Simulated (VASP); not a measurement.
# CoSi (P-6m2) in VASP: further runs, part 2 of 2

VASP 6.6.1. The steps go on from the part before.

**3. Relaxation of cell and atoms, PBE, collinear spin, ferromagnetic start**

This run uses another cell than the first one, of 12.77 Å³/atom, 1.019 times its volume.

Input file INCAR:

```
ALGO = Fast ; EDIFF = 1E-4
EDIFFG = -0.08 ; ENCUT = 520
GGA = PE ; IBRION = 2
ISIF = 3 ; ISMEAR = 0
ISPIN = 2 ; LASPH = True
LCHARG = False ; LMAXMIX = 4
LORBIT = 11 ; LREAL = False
LWAVE = False ; MAGMOM = 2 0
NELM = 60 ; NSW = 24
PREC = Normal ; SIGMA = 0.15
```

Input file KPOINTS:

```
k-points
0
Gamma
  9 9 5
```

Input file POSCAR:

```
CoSi
1.0
    2.5223207200      0.0000000000      0.0000000000
   -1.2611603600      2.1843938200      0.0000000000
    0.0000000000      0.0000000000      4.6362802600
Co Si
1 1
Direct
    0.6666666700      0.3333333300      0.0000000000
    0.0000000000      0.0000000000      0.5000000000
```

Potentials or basis: VASP PAW PBE potentials, release 64 (Co, Si).

Command:

```bash
$ cat potpaw_PBE.64/Co/POTCAR potpaw_PBE.64/Si/POTCAR > POTCAR
$ mpirun -np 1 vasp_std > vasp.out
```

Run time: 67 s. Hardware: 1 thread of Intel Xeon Platinum 8559C (Emerald Rapids), shared host; peak memory 0.14 GiB.

It converged, with:

- Free energy: -13.1949 eV
- Relaxed volume: 11.28 Å³/atom
- Relaxed cell: a = 2.744 Å, b = 2.744 Å, c = 3.459 Å, α = 90.00°, β = 90.00°, γ = 120.00°
- Space group after relaxing (to 0.05 Å): P-6m2 (No. 187)
- Energy gained by relaxing: 631.7 meV/atom
- Ionic steps: 12
- Pressure after relaxing: 0.2 GPa
- Band gap on the k mesh: none (metal or under the smearing width)
- Net moment: 0.00 μB per cell
- Valence electrons inside the program's atomic spheres: Co 8.55; Si 1.62

Stress tensor (GPa, compression positive):
```
0.03 0.00 0.00
0.00 0.03 0.00
0.00 0.00 0.54
```

Step by step:
| step | energy change (eV) | largest force (eV/Å) | pressure (GPa) | volume (Å³) |
| --- | --- | --- | --- | --- |
| 1 | 0.0000 | 0.0000 | -10.40 | 25.54 |
| 2 | -0.7738 | 0.0000 | -0.69 | 22.45 |
| 3 | 8.6774 | 0.0000 | 475.74 | 12.85 |
| 4 | -0.9618 | 0.0000 | 0.02 | 21.44 |
| 5 | -0.4875 | 0.0000 | 70.58 | 18.30 |
| 6 | -1.0252 | 0.0000 | 20.22 | 20.56 |
| 7 | -1.2048 | 0.0000 | 14.95 | 21.28 |
| 8 | -1.2060 | 0.0000 | 18.18 | 21.36 |
| 9 | -1.2381 | 0.0000 | -6.92 | 23.70 |
| 10 | -1.2637 | 0.0000 | -1.10 | 22.58 |
| 11 | -1.2630 | 0.0000 | 3.87 | 22.51 |
| 12 | -1.2635 | 0.0000 | 0.20 | 22.55 |

Final structure:
```
Co Si
1.0
     2.74373    0.00000    0.00000
    -1.37187    2.37614    0.00000
     0.00000    0.00000    3.45946
Co Si
1 1
Direct
  0.66667 0.33333 0.00000
  0.00000 0.00000 0.50000
```

Levels at points of the mesh, in eV from the Fermi level:
Spin up:
```tsv
k point	band 3	band 4	band 5	band 6	band 7	band 8	band 9	band 10	band 11
(0.00, 0.00, 0.00)	-2.24	-1.78	-1.78	-1.25	-1.25	4.30	9.28	9.28	11.28
```
Spin down:
| k point | band 5 | band 6 | band 7 | band 8 | band 9 | band 10 |
| --- | --- | --- | --- | --- | --- | --- |
| (0.00, 0.00, 0.00) | -1.78 | -1.25 | -1.25 | 4.30 | 9.28 | 9.28 |

Caveat: the starting moments collapsed, and a magnetic state may lie lower; the relaxation stopped at a loose force limit of 0.08 eV/Å, so its end isn't a converged minimum.

**4. Relaxation of cell and atoms, PBE, collinear spin, ferromagnetic start**

This run uses another cell than the first one, of 12.76 Å³/atom, 1.018 times its volume.

INCAR is that of step 3.

Input file KPOINTS:

```
k-points
0
Gamma
  7 7 7
```

Input file POSCAR:

```
CoSi
1.0
    2.8859656700      0.0000000000      0.0000000000
    0.0000000000      2.8859656700      0.0000000000
    0.0000000000      0.0000000000      3.0643778800
Co Si
1 1
Direct
    0.5000000000      0.5000000000      0.5000000000
    0.0000000000      0.0000000000      0.0000000000
```

Potentials or basis: VASP PAW PBE potentials, release 64 (Co, Si).

Command:

```bash
$ cat potpaw_PBE.64/Co/POTCAR potpaw_PBE.64/Si/POTCAR > POTCAR
$ mpirun -np 1 vasp_std > vasp.out
```

OUTCAR:

```text
EDIFF = 1E-4
   EDIFFG = -0.08
   ENCUT = 520
   GGA = PE
   IBRION = 2
   ISIF = 3
   ISMEAR = 0
   ISPIN = 2
   LASPH = True
   LORBIT = 11
   LREAL = False
   NELM = 60
   NSW = 24
   PREC = Normal

 ion  position               nearest neighbor table
   1  0.500  0.500  0.500-   2 2.55   2 2.55   2 2.55   2 2.55   2 2.55   2 2.55   2 2.55   2 2.55

   2  0.000  0.000  0.000-   1 2.55   1 2.55   1 2.55   1 2.55   1 2.55   1 2.55   1 2.55   1 2.55

  LATTYP: Found a simple tetragonal cell.
 ALAT       =     2.8859656700
 C/A-ratio  =     1.0618206280

  Lattice vectors:

 A1 = (   2.8859656700,   0.0000000000,   0.0000000000)
 A2 = (   0.0000000000,   2.8859656700,   0.0000000000)
 A3 = (   0.0000000000,   0.0000000000,   3.0643778800)

Analysis of symmetry for initial positions (statically):
=====================================================================
 Subroutine PRICEL returns:
 Original cell was already a primitive cell.

 Routine SETGRP: Setting up the symmetry group for a
[... 678 lines left out ...]
      4       9.9294      1.00000
      5      10.5953      1.00000
      6      11.0638      1.00000
      7      12.5164      0.93947
      8      14.8750      0.00000
      9      16.8956      0.00000
     10      21.0200      0.00000
     11      23.6045      0.00000

 [... further k-points ...]

 spin component 2

 k-point     1 :       0.0000    0.0000    0.0000
  band No.  band energies     occupation
      1      -1.4539      1.00000
      2       8.9077      1.00000
      3       8.9569      1.00000
      4      11.3593      1.00000
      5      11.3593      1.00000
      6      11.5181      1.00000
      7      14.6480      0.00000
      8      16.3093      0.00000
      9      16.3093      0.00000
     10      20.0879      0.00000
     11      20.3542      0.00000
[... 351 lines left out ...]
  FREE ENERGIE OF THE ION-ELECTRON SYSTEM (eV)
  ---------------------------------------------------
  free  energy   TOTEN  =       -13.2809809985 eV

  energy  without entropy=      -13.2589765688  energy(sigma->0) =      -13.26997878

 reached required accuracy - stopping structural energy minimisation

 total charge

# of ion       s       p       d       tot
------------------------------------------
    1        0.439   0.580   7.588   8.607
    2        0.706   0.859   0.000   1.565
--------------------------------------------------
tot          1.145   1.439   7.588  10.172

 magnetization (x)

# of ion       s       p       d       tot
------------------------------------------
    1       -0.002   0.000  -0.125  -0.127
    2       -0.000  -0.003   0.000  -0.004
--------------------------------------------------
tot         -0.002  -0.003  -0.125  -0.131
```

OSZICAR:

```text
N       E                     dE             d eps       ncg     rms          rms(c)
DAV:   1     0.416865640146E+02    0.41687E+02   -0.57240E+03  1768   0.120E+03
DAV:   2    -0.125389682322E+02   -0.54226E+02   -0.50653E+02  1787   0.203E+02
DAV:   3    -0.143426822746E+02   -0.18037E+01   -0.17544E+01  2131   0.438E+01
[... 56 lines left out ...]
DAV:   1    -0.132956433322E+02   -0.19945E-01   -0.22018E-01  2016   0.849E+00    0.115E+00
RMM:   2    -0.133185841064E+02   -0.22941E-01   -0.16510E-01  1760   0.583E+00    0.163E+00
RMM:   3    -0.132804435688E+02    0.38141E-01   -0.62608E-02  1760   0.411E+00    0.317E-01
RMM:   4    -0.132808814309E+02   -0.43786E-03   -0.14949E-03  1762   0.442E-01    0.255E-01
RMM:   5    -0.132809809985E+02   -0.99568E-04   -0.22693E-04  1248   0.136E-01
   5 F= -.13280981E+02 E0= -.13269979E+02  d E =-.329194E+00  mag=    -0.0942
```

Run time: 28 s. Hardware: 1 thread of Intel Xeon Platinum 8559C (Emerald Rapids), shared host; peak memory 0.13 GiB.

What came out:

| Item | Value |
| --- | --- |
| Free energy | -13.2810 eV |
| Relaxed volume | 10.80 Å³/atom |
| Relaxed cell | a = 2.741 Å, b = 2.741 Å, c = 2.877 Å, α = 90.00°, β = 90.00°, γ = 90.00° |
| Space group after relaxing (to 0.05 Å) | P4/mmm (No. 123) |
| Energy gained by relaxing | 164.6 meV/atom |
| Ionic steps | 5 |
| Pressure after relaxing | 1.1 GPa |
| Band gap on the k mesh | none (metal or under the smearing width) |
| Net moment | -0.10 μB per cell |
| Site moments | Co -0.13; Si -0.00 μB |
| Valence electrons inside the program's atomic spheres | Co 8.61; Si 1.56 |

The path:
| step | energy change (eV) | largest force (eV/Å) | pressure (GPa) | volume (Å³) |
| --- | --- | --- | --- | --- |
| 1 | 0.0000 | 0.0000 | -23.86 | 25.52 |
| 2 | 0.7043 | 0.0000 | 40.68 | 19.12 |
| 3 | -0.2909 | 0.0000 | -8.82 | 22.55 |
| 4 | -0.3239 | 0.0000 | -2.19 | 21.82 |
| 5 | -0.3292 | 0.0000 | 1.08 | 21.61 |

Final structure:
```
Co Si
1.0
     2.74051    0.00000    0.00000
     0.00000    2.74051    0.00000
     0.00000    0.00000    2.87697
Co Si
1 1
Direct
  0.50000 0.50000 0.50000
  0.00000 0.00000 0.00000
```

Caveat: the volume moved by over 15 % at a fixed basis, so the end points are rough; the relaxation stopped at a loose force limit of 0.08 eV/Å, so its end isn't a converged minimum.
